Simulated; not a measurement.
## NaTbSe2 (NaFeO2-type structure)

Computed with an electronic-structure code (plane waves, PAW, 420 eV cutoff): PBE, scalar-relativistic, collinear spin, 10×10×10 k-mesh, Gaussian smearing of 0.05 eV. The datasets are the program's generated set soft_2.

```cif
data_structure
_symmetry_space_group_name_H-M 'P 1'
_symmetry_Int_Tables_number 1
_cell_length_a 7.3931
_cell_length_b 7.3931
_cell_length_c 7.3931
_cell_angle_alpha 32.795
_cell_angle_beta 32.795
_cell_angle_gamma 32.795
_cell_volume 105.46
loop_
_atom_site_label
_atom_site_type_symbol
_atom_site_fract_x
_atom_site_fract_y
_atom_site_fract_z
_atom_site_occupancy
Na1 Na 0.50000 0.50000 0.50000 1
Tb1 Tb 0.00000 0.00000 0.00000 1
Se1 Se 0.25681 0.25681 0.25681 1
Se2 Se 0.74319 0.74319 0.74319 1
```

This is a trial structure made by placing the elements on a prototype's sites, so it needn't be the stable form.

Magnetic state: ferromagnetic, site spin moments Tb 5.86 μB.

Cell and atoms are those of this level's equilibrium.

Path: Γ–T–H2 | H0–L–Γ–S0 | S2–F–Γ, with Γ = (0.000, 0.000, 0.000), T = (0.500, 0.500, 0.500), H2 = (0.814, 0.186, 0.500), H0 = (0.500, -0.186, 0.186), L = (0.500, 0.000, 0.000), S0 = (0.343, -0.343, 0.000), S2 = (0.657, 0.000, 0.343), F = (0.500, 0.000, 0.500) in reciprocal vectors of the calculation's cell.

Problem. Is it a metal or an insulator, and if it has a gap, where are the band edges on this path?

Solution. An insulator with a gap of 0.41 eV on the path, the valence band topping between H0 and L and the conduction band bottoming at L; the smallest direct gap is 0.41 eV.

Levels between -6 and 6 eV from the Fermi level at the path's named points:
```tsv
point	spin	below E_F (eV)	above E_F (eV)
Γ	up	-4.39 -4.39 -4.37 -4.24 -4.24 -4.23 -4.00 -3.23 -2.23 -2.23 -0.68 -0.53 -0.53	2.46 2.49 2.49 2.83 4.21 4.72 4.72
Γ	down	-3.90 -2.08 -2.08 -1.12 -0.97 -0.97 -0.26	0.66 0.68 0.68 0.70 0.70 0.74 2.58 2.98 2.98 3.28 4.37 5.29 5.29
T	up	-4.41 -4.39 -4.39 -4.24 -4.24 -4.23 -3.23 -3.21 -2.18 -2.18 -2.11 -0.65 -0.65	2.50 2.52 2.52 4.33 4.82 4.82 4.85 5.79
T	down	-3.09 -2.36 -2.02 -2.02 -1.05 -1.05 -0.27	0.41 0.64 0.64 0.70 0.70 0.74 2.87 3.03 3.03 4.46 5.05 5.36 5.36 5.88
H2 and H0	up	-4.34 -4.33 -4.33 -4.30 -4.27 -4.26 -3.26 -3.20 -3.12 -2.78 -2.33 -1.92 -1.63	2.77 3.17 3.72 4.48 5.03 5.87
H2 and H0	down	-3.18 -3.02 -2.68 -2.25 -1.86 -1.58 -0.20	0.21 0.21 0.25 0.65 0.73 0.73 3.22 3.57 4.26 4.92 5.69
L	up	-4.36 -4.35 -4.33 -4.28 -4.27 -4.24 -3.78 -3.21 -2.84 -2.54 -2.21 -1.76 -1.28	1.75 4.08 4.14 4.99 5.03 5.08 5.89 5.98
L	down	-3.66 -2.78 -2.44 -2.06 -1.78 -1.41 -0.21	0.20 0.26 0.31 0.67 0.74 0.81 2.12 4.65 4.83 5.13 5.46 5.72 5.97
S0 and S2	up	-4.33 -4.33 -4.33 -4.31 -4.27 -4.26 -3.26 -3.20 -3.01 -2.89 -2.27 -1.97 -1.66	2.79 3.41 3.50 4.43 5.02 5.97
S0 and S2	down	-3.18 -2.94 -2.77 -2.21 -1.90 -1.62 -0.20	0.21 0.21 0.25 0.65 0.73 0.73 3.23 3.88 3.97 4.88 5.65
F	up	-4.36 -4.35 -4.33 -4.28 -4.27 -4.24 -4.05 -3.21 -3.00 -2.10 -1.96 -1.48 -1.42	1.33 3.86 4.03 4.16 4.38 5.46
F	down	-3.94 -2.88 -1.95 -1.83 -1.61 -1.53 -0.21	0.20 0.29 0.31 0.66 0.78 0.80 1.64 4.09 4.18 4.86 4.92
```

Formal charges Na⁺, Tb³⁺, Se²⁻ leave Tb³⁺ with an open 4f⁸ shell. A part-filled shell gives a gap only if something splits it: here exchange and the crystal field leave a filled sub-band, and the gap is 0.41 eV.

Within 0.6 eV of the edges the projected states are 88 % Tb 4f at the top of the valence band and 95 % Tb 4f at the bottom of the conduction band. Without a U the empty f levels lie too low, so this edge is partly the functional's doing; with a U it could pass to the Tb d band and the gap widen.

Semilocal functionals without a U place occupied f levels too high and empty ones too low, so gaps that touch them come out too small. Spin–orbit coupling, which matters for such heavy elements, is left out. The run wasn't fully tested for a lower electronic state. Site moments are of spin, integrated over atomic spheres. The moments were started parallel, and the real magnetic order may be another.

The open shells may stand above their lowest state, and forces and pressures are less sure for it.

Time and hardware: the run behind this (4 atoms in its input, 2 SCF iterations) took 2.5 min on 2 threads of Arm Neoverse V1, with a peak memory of 2 GiB. Command: `dft run input.yaml --threads 2 --pin off --max-ram 2662MiB --backend cpu --events-out ev --progress --plain --runs-dir out`. The host was shared, and the program was a development build.
